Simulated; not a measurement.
Two structures of InAs were relaxed with r2SCAN, without spin polarisation or spin-orbit coupling; one or both may be hypothetical. The rocksalt (Fm-3m) cell is metallic, which makes its energy uncertain on these meshes, by up to tens of meV an atom.

- zincblende (F-43m): the symmetry is F-43m (No. 216, cubic); conventional cell a = 6.109 Å, 28.50 Å³ an atom. In has 4 As at 2.65 Å; As has 4 In at 2.65 Å.
- rocksalt (Fm-3m): it is cubic, Fm-3m (No. 225); conventional cell a = 5.683 Å, 22.94 Å³ an atom. In is surrounded by 6 As at 2.84 Å; As is surrounded by 6 In at 2.84 Å.

The second lies 244 meV an atom above the first.

Question: Which of the two does pressure favour?

Answer: The denser one, rocksalt (Fm-3m): its volume is smaller by 28.50 − 22.94 = 5.56 Å³ an atom (19.5 %), so its enthalpy H = E + PV rises more slowly.

Question: Estimate the pressure at which their enthalpies meet, taking both as rigid.

Answer: P ≈ ΔE/ΔV = 244 meV/5.56 Å³ = 43.9 meV/Å³, and 1 meV/Å³ is 0.16022 GPa: P ≈ 7.0 GPa. It is an estimate: the open phase usually compresses more, which shrinks ΔV and raises the pressure, and barriers, vibrations and other phases are left out.

Question: What does the energy difference amount to in temperature?

Answer: ΔE/k_B = 244/0.08617 = 2832 K, or 9.4 times k_B T at 300 K (a scale, not a transition temperature); as a molar quantity, 23.5 kJ per mole of atoms.

Run times: 8 timed runs behind this (inputs of 2 atoms) took 2.3 to 21 s of wall time each (median 3.8 s), on 2 to 4 threads of Arm Neoverse N1 or Arm Neoverse V1. Among them: r2SCAN single point (2 runs), 2.9 to 4.5 s each; r2SCAN relaxation (2 runs), 6.6 to 21 s each. The times give a sense of scale, and aren't a controlled comparison. The hosts were shared with other jobs. The program was a development build.
